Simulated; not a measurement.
Theory: DFT PBE, scalar-relativistic, plane waves, PAW. All cells share a 420 eV cutoff and Γ-centred k meshes spaced at most about 0.3 Å⁻¹ (about 0.25 or finer for metals, 2π included). No spin polarisation.

Each guess is relaxed in cell and atoms at zero pressure, on a coarse mesh first where it starts far from rest and then on a converged one. The steps can't lower the symmetry of the start, but it can rise. Energies are static (0 K, no zero-point motion).

Two unrelaxed guesses for La₄TaRh:

A.

```
La Ta Rh
1.0
    -3.57259    3.57259    3.05043
     3.57259   -3.57259    3.05043
     3.57259    3.57259   -3.05043
La Ta Rh
4 1 1
Cartesian
  4.8331 0.0000 0.0000
  2.3120 0.0000 0.0000
  0.0000 4.8331 0.0000
  0.0000 2.3120 0.0000
  0.0000 0.0000 0.0000
  0.0000 0.0000 3.0504
```

B.

```
La Ta Rh
1.0
     5.68979    0.00000    0.00000
     0.00000    5.68979    0.00000
     0.00000    0.00000    5.68979
La Ta Rh
4 1 1
Direct
  0.26275 0.26275 0.26275
  0.73725 0.73725 0.26275
  0.73725 0.26275 0.73725
  0.26275 0.73725 0.73725
  0.00000 0.00000 0.00000
  0.50000 0.50000 0.50000
```

**Question.** Where do they end, and which end is lower?

**Answer.** B ends lower, by 109 meV/atom. A: I4/mmm at 26.0 Å³/atom → I4/mmm at 39.0 Å³/atom; B: P-43m at 30.7 Å³/atom → P-43m at 38.2 Å³/atom. Counting all near atoms (those within 1.25 times the shortest distance at each site; a plus sign parts nearer from farther groups), the end of A has La 1, Ta 2+4, Rh 2 and the end of B has La 2, Ta 4, Rh 4. End of A. Conventional cell: a = 10.029 Å, c = 4.651 Å. La has 1 Ta at 2.85 Å, 2 Rh at 3.68 Å, 6 La at 3.84–4.03 Å and 1 La at 4.33 Å; Ta is surrounded by 2 Rh at 2.33 Å and 4 La at 2.85 Å; Rh is surrounded by 2 Ta at 2.33 Å and 8 La at 3.68 Å. End of B. Conventional cell: a = 6.121 Å. La is surrounded by 1 Ta at 2.65 Å, 1 Rh at 2.65 Å and 12 La at 4.32–4.33 Å; around Ta lie 4 La at 2.65 Å; Rh is surrounded by 4 La at 2.65 Å.

Ends held by symmetry can be saddle points. Neither end is the lowest form computed: that has space group P6/mmm (No. 191) and lies 253 meV/atom below the better end. Even the lowest of the cells shown lies +0.55 eV/atom against the elements. These runs have no spin–orbit coupling, which can matter for Ta. Some types were kept out of the candidates beforehand, so the set may lack a known form.
